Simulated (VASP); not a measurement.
# SiGe (Pmmm) in VASP: single point with PBE

Aim: the single point of SiGe with PBE.

Program: VASP 6.6.1. These are calculated values, not measurements. Logs are shortened: lines on timing, memory, paths and dates and some standing lists are left out, and cuts for length are marked.

## Step 1: Starting point

Symmetry: Pmmm, No. 47, orthorhombic system. The conventional cell has a = 3.382 Å, b = 3.817 Å, c = 8.819 Å, α = 90.00°, β = 90.00°, γ = 90.00°. Si (site symmetry mm2) is surrounded by 4 Ge at 2.29 to 2.31 Å. Si (site symmetry mmm) has 4 Ge at 2.31 Å as nearest neighbours. Ge (site symmetry mm2) is surrounded by 4 Si at 2.29 to 2.31 Å. Ge (site symmetry mmm) has 4 Si at 2.31 Å as nearest neighbours.

The cell was built by a generator and needn't be a form met in nature.

## Step 2: Single point, PBE

INCAR

```
PREC     = Accurate       # precision mode
ENCUT    = 520            # plane-wave cutoff, eV
EDIFF    = 1E-6           # SCF threshold, eV
ISMEAR   = 0              # smearing method
SIGMA    = 0.1            # smearing width, eV
LREAL    = False          # projectors in reciprocal space
LASPH    = True           # aspherical terms in the spheres
NELM     = 100            # most SCF steps
ALGO     = Fast           # electronic algorithm
ISIF     = 2              # what is computed and relaxed
LWAVE    = False          # write WAVECAR
LCHARG   = False          # write CHGCAR
GGA      = PE             # functional
NBANDS   = 36             # bands
```

KPOINTS

```
Automatic mesh
0
Gamma
  6 4 2
```

POSCAR

```
SiGe
1.0
    3.3815647300      0.0000000000      0.0000000000
    0.0000000000      3.8170043000      0.0000000000
    0.0000000000      0.0000000000      8.8192452900
Si Ge
3 3
Direct
    0.5000000000      0.5000000000      0.1780484600
    0.5000000000      0.5000000000      0.8219515400
    0.0000000000      0.0000000000      0.5000000000
    0.5000000000      0.0000000000      0.3219515400
    0.0000000000      0.5000000000      0.0000000000
    0.5000000000      0.0000000000      0.6780484600
```

Potentials or basis: VASP PAW PBE potentials, release 64 (Si, Ge_d).

The run is started by

```console
cat potpaw_PBE.64/Si/POTCAR potpaw_PBE.64/Ge_d/POTCAR > POTCAR
mpirun -np 1 vasp_std > vasp.out
```

OUTCAR:

```text
PREC = Accurate
   ENCUT = 520
   EDIFF = 1E-6
   ISMEAR = 0
   LREAL = False
   LASPH = True
   NELM = 100
   ISIF = 2
   GGA = PE

 ion  position               nearest neighbor table
   1  0.500  0.500  0.178-   4 2.29   4 2.29   5 2.31   5 2.31   2 3.14
   2  0.500  0.500  0.822-   6 2.29   6 2.29   5 2.31   5 2.31   1 3.14
   3  0.000  0.000  0.500-   4 2.31   6 2.31   4 2.31   6 2.31
   4  0.500  0.000  0.322-   1 2.29   1 2.29   3 2.31   3 2.31
   5  0.000  0.500  0.000-   1 2.31   2 2.31   1 2.31   2 2.31
   6  0.500  0.000  0.678-   2 2.29   2 2.29   3 2.31   3 2.31

  LATTYP: Found a simple orthorhombic cell.
 ALAT       =     3.3815647300
 B/A-ratio  =     1.1287686633
 C/A-ratio  =     2.6080368096

  Lattice vectors:

 A1 = (   3.3815647300,   0.0000000000,   0.0000000000)
 A2 = (   0.0000000000,   3.8170043000,   0.0000000000)
 A3 = (   0.0000000000,   0.0000000000,   8.8192452900)

Analysis of symmetry for initial positions (statically):
=====================================================================
 Subroutine PRICEL returns:
 Original cell was already a primitive cell.

 Routine SETGRP: Setting up the symmetry group for a
 simple orthorhombic supercell.

 Subroutine GETGRP returns: Found  8 space group operations
 (whereof  8 operations were pure point group operations)
 out of a pool of  8 trial point group operations.

The static configuration has the point symmetry D_2h.

Analysis of symmetry for dynamics (positions and initial velocities):
=====================================================================
 Subroutine PRICEL returns:
 Original cell was already a primitive cell.

 Routine SETGRP: Setting up the symmetry group for a
 simple orthorhombic supercell.

 Subroutine GETGRP returns: Found  8 space group operations
 (whereof  8 operations were pure point group operations)
 out of a pool of  8 trial point group operations.

The dynamic configuration has the point symmetry D_2h.

 Subroutine INISYM returns: Found  8 space group operations
 (whereof  8 operations are pure point group operations),
 and found     1 'primitive' translations

----------------------------------------------------------------------------------------

                                     Primitive cell

  volume of cell :     113.8339

  direct lattice vectors                    reciprocal lattice vectors
     3.381564730  0.000000000  0.000000000     0.295721088  0.000000000  0.000000000
     0.000000000  3.817004300  0.000000000     0.000000000  0.261985558  0.000000000
     0.000000000  0.000000000  8.819245290     0.000000000  0.000000000  0.113388387

  length of vectors
     3.381564730  3.817004300  8.819245290     0.295721088  0.261985558  0.113388387

  position of ions in fractional coordinates (direct lattice)
     0.500000000  0.500000000  0.178048460
     0.500000000  0.500000000  0.821951540
     0.000000000  0.000000000  0.500000000
     0.500000000  0.000000000  0.321951540
     0.000000000  0.500000000  0.000000000
     0.500000000  0.000000000  0.678048460

  ion indices of the primitive-cell ions
   primitive index   ion index
                 1           1
                 2           2
                 3           3
                 4           4
                 5           5
                 6           6

----------------------------------------------------------------------------------------

 KPOINTS: Automatic mesh

Automatic generation of k-mesh.
 Grid dimensions read from file:
 generate k-points for:    6    4    2

 Generating k-lattice:

  Cartesian coordinates                     Fractional coordinates (reciprocal lattice)
     0.049286848  0.000000000  0.000000000     0.166666667  0.000000000  0.000000000
     0.000000000  0.065496389  0.000000000     0.000000000  0.250000000  0.000000000
     0.000000000  0.000000000  0.056694194     0.000000000  0.000000000  0.500000000

  Length of vectors
     0.049286848  0.065496389  0.056694194

  Shift w.r.t. Gamma in fractional coordinates (k-lattice)
     0.000000000  0.000000000  0.000000000

 Subroutine IBZKPT returns following result:
 ===========================================

 Found     24 irreducible k-points:

 Following reciprocal coordinates:
            Coordinates               Weight
  0.000000  0.000000  0.000000      1.000000
  0.166667  0.000000  0.000000      2.000000
  0.333333  0.000000  0.000000      2.000000
  0.500000  0.000000  0.000000      1.000000
  0.000000  0.250000  0.000000      2.000000
  0.166667  0.250000  0.000000      4.000000
[... 16 lines left out ...]
  0.333333  0.500000  0.500000      2.000000
  0.500000  0.500000  0.500000      1.000000
   k-points           NKPTS =     24   k-points in BZ     NKDIM =     24   number of bands    NBANDS=     36
   number of dos      NEDOS =    301   number of ions     NIONS =      6
   total plane-waves  NPLWV =  54880
   dimension x,y,z NGX =    28 NGY =   28 NGZ =   70
   dimension x,y,z NGXF=    56 NGYF=   56 NGZF=  140
   ions per type =               3   3
   NGX,Y,Z   is equivalent  to a cutoff of  13.77, 12.20, 13.20 a.u.
   NGXF,Y,Z  is equivalent  to a cutoff of  27.53, 24.39, 26.39 a.u.
 SYSTEM =  unknown system
   PREC   = accura    normal or accurate (medium, high low for compatibility)
   ISTART =      0    job   : 0-new  1-cont  2-samecut
   ICHARG =      2    charge: 1-file 2-atom 10-const
   ISPIN  =      1    spin polarized calculation?
   LNONCOLLINEAR =      F non collinear calculations
   LSORBIT =      F    spin-orbit coupling
   LASPH  =      T    aspherical Exc in radial PAW
   ENCUT  =  520.0 eV  38.22 Ry    6.18 a.u.   6.29  7.10 16.40*2*pi/ulx,y,z
   NELM   =    100;   NELMIN=  2; NELMDL= -5     # of ELM steps
   EDIFF  = 0.1E-05   stopping-criterion for ELM
   LREAL  =      F    real-space projection
   EDIFFG = 0.1E-04   stopping-criterion for IOM
   NSW    =      0    number of steps for IOM
   IBRION =     -1    ionic relax: 0-MD 1-quasi-New 2-CG
   NFREE  =      0    steps in history (QN), initial steepest desc. (CG)
   ISIF   =      2    stress and relaxation
   ISYM   =      2    0-nonsym 1-usesym 2-fastsym
   POTIM  = 0.5000    time-step for ionic-motion
   TEBEG  =    0.0;   TEEND  =   0.0 temperature during run
   PSTRESS=    0.0 pullay stress
   NELECT =      54.0000    total number of electrons
   NUPDOWN=      -1.0000    fix difference up-down
   EMIN   =  10.00;   EMAX   =-10.00  energy-range for DOS
   EFERMI =   0.00;   METHOD = LEGACY
   ISMEAR =     0;   SIGMA  =   0.10  broadening in eV -4-tet -1-fermi 0-gaus
   EFERMI_NEDOS =   21; number of points for ismear=-14 and -15
   IALGO  =     68    algorithm
   IMIX   =      4    mixing-type and parameters
     AMIX     =   0.40;   BMIX     =  1.00
     AMIX_MAG =   1.60;   BMIX_MAG =  1.00
  volume/ion in A,a.u.               =      18.97       128.03
  Fermi-wavevector in a.u.,A,eV,Ry     =   1.276778  2.412761 22.179712  1.630163
  Thomas-Fermi vector in A             =   2.409415
   LORBIT       =      0    0 simple, 1 ext, 2 COOP (PROOUT), +10 PAW based schemes
   GGA     = PE    functional components
   LHFCALC =     F    Hartree Fock is set to
   AEXX    =    0.0000 exact exchange contribution
   IVDW    =     0    specifies the selected vdW correction
   LEPSILON=     F    determine dielectric tensor
   LRPA    =     F    only Hartree local field effects (RPA)
 non-spin polarized calculation
 RMM-DIIS sequential band-by-band and
 Gauss-broadening in eV      SIGMA  =   0.10
  energy-cutoff  :      520.00
  volume of cell :      113.83
 maximum number of plane-waves:      3100
 NGX is ok and might be reduce to    28
   NGX = 13   NGY = 15   NGZ = 33

 number of electron      53.9999978 magnetization

 Free energy of the ion-electron system (eV)
  ---------------------------------------------------
  ext. energy  EPLUGINS =         0.00000000
  ---------------------------------------------------
  free energy    TOTEN  =       -25.54478796 eV

  energy without entropy =      -25.53165271  energy(sigma->0) =      -25.53822034

 E-fermi :   6.5508     XC(G=0): -10.2635

 val. band max:        6.5013874535   @ k =   0.0000   0.2500   0.5000
 cond. band min:       6.5835787536   @ k =   0.3333   0.2500   0.0000
 fundamental gap:      0.0821913001
 Fermi energy:         6.5507705648

 k-point     1 :       0.0000    0.0000    0.0000
  band No.  band energies     occupation
      1     -18.1172      2.00000
      2     -18.1129      2.00000
      3     -18.1058      2.00000
      4     -18.1019      2.00000
      5     -18.0857      2.00000
      6     -18.0850      2.00000
[... 28 lines left out ...]
     35      11.3984      0.00000
     36      11.4205      0.00000

 k-point     2 :       0.1667    0.0000    0.0000
  band No.  band energies     occupation
      1     -18.1230      2.00000
      2     -18.1053      2.00000
      3     -18.1037      2.00000
      4     -18.0970      2.00000
      5     -18.0847      2.00000
      6     -18.0846      2.00000
[... 28 lines left out ...]
     35      11.6216      0.00000
     36      11.6758      0.00000

 k-point     3 :       0.3333    0.0000    0.0000
  band No.  band energies     occupation
      1     -18.1326      2.00000
      2     -18.1104      2.00000
      3     -18.0890      2.00000
      4     -18.0841      2.00000
      5     -18.0819      2.00000
      6     -18.0805      2.00000
[... 28 lines left out ...]
     35      12.1786      0.00000
     36      12.4525      0.00000
[... 742 lines left out ...]
 k-point    23 :       0.3333    0.5000    0.5000
  band No.  band energies     occupation
      1     -18.1321      2.00000
      2     -18.1101      2.00000
      3     -18.0919      2.00000
      4     -18.0884      2.00000
      5     -18.0786      2.00000
      6     -18.0731      2.00000
[... 28 lines left out ...]
     35      11.1390      0.00000
     36      13.5866      0.00000

 k-point    24 :       0.5000    0.5000    0.5000
  band No.  band energies     occupation
      1     -18.1368      2.00000
      2     -18.1127      2.00000
      3     -18.0924      2.00000
      4     -18.0837      2.00000
      5     -18.0780      2.00000
      6     -18.0646      2.00000
[... 28 lines left out ...]
     35      11.9122      0.00000
     36      12.1954      0.00000

------------------------ aborting loop because EDIFF is reached ----------------------------------------

  FORCE on cell =-STRESS in cart. coord.  units (eV):
  Direction    XX          YY          ZZ          XY          YZ          ZX
  --------------------------------------------------------------------------------------
  -------------------------------------------------------------------------------------
  Total       18.3340642      6.0326512     14.9431247      0.0000000      0.0000000      0.0000000
  in kB      258.0462507     84.9076899    210.3198330      0.0000000      0.0000000      0.0000000
  external PRESSURE =     184.4245912 kB  Pullay stress =       0.0000000 kB

 VOLUME and BASIS-vectors are now :
 -----------------------------------------------------------------------------
  energy-cutoff  :      520.00
  volume of cell :      113.83
      direct lattice vectors                 reciprocal lattice vectors
     3.381564730  0.000000000  0.000000000     0.295721088  0.000000000  0.000000000
     0.000000000  3.817004300  0.000000000     0.000000000  0.261985558  0.000000000
     0.000000000  0.000000000  8.819245290     0.000000000  0.000000000  0.113388387

 POSITION                                       TOTAL-FORCE (eV/Angst)
 -----------------------------------------------------------------------------------
      1.69078      1.90850      1.57025        -0.000000      0.000000     -0.343809
      1.69078      1.90850      7.24899         0.000000      0.000000      0.343809
      0.00000      0.00000      4.40962         0.000000      0.000000      0.000000
      1.69078      0.00000      2.83937         0.000000      0.000000      0.105333
      0.00000      1.90850      0.00000         0.000000      0.000000      0.000000
      1.69078      0.00000      5.97988         0.000000      0.000000     -0.105333
 -----------------------------------------------------------------------------------
    total drift:                                0.000000      0.000000      0.000000

  FREE ENERGIE OF THE ION-ELECTRON SYSTEM (eV)
  ---------------------------------------------------
  free  energy   TOTEN  =       -25.5447879636 eV

  energy  without entropy=      -25.5316527094  energy(sigma->0) =      -25.53822034
```

Wall time 2.5 min (1 thread of AMD EPYC 7R13 (Zen 3), shared host); peak memory 0.23 GiB.

What came out:

- Free energy: -25.5448 eV
- Pressure: 18.4 GPa
- Largest force: 0.344 eV/Å
- Band gap on the k mesh: none (metal or under the smearing width)

Forces on the atoms (eV/Å):
```
Si   0.000  0.000 -0.344
Si   0.000  0.000  0.344
Si   0.000  0.000  0.000
Ge   0.000  0.000  0.105
Ge   0.000  0.000  0.000
Ge   0.000  0.000 -0.105
```

Caveat: the k mesh is coarse (spacing up to 0.41 Å⁻¹), so the values aren't converged; so large a pressure means that the cell lies far from this level's equilibrium, or that cutoff or potentials fall short.
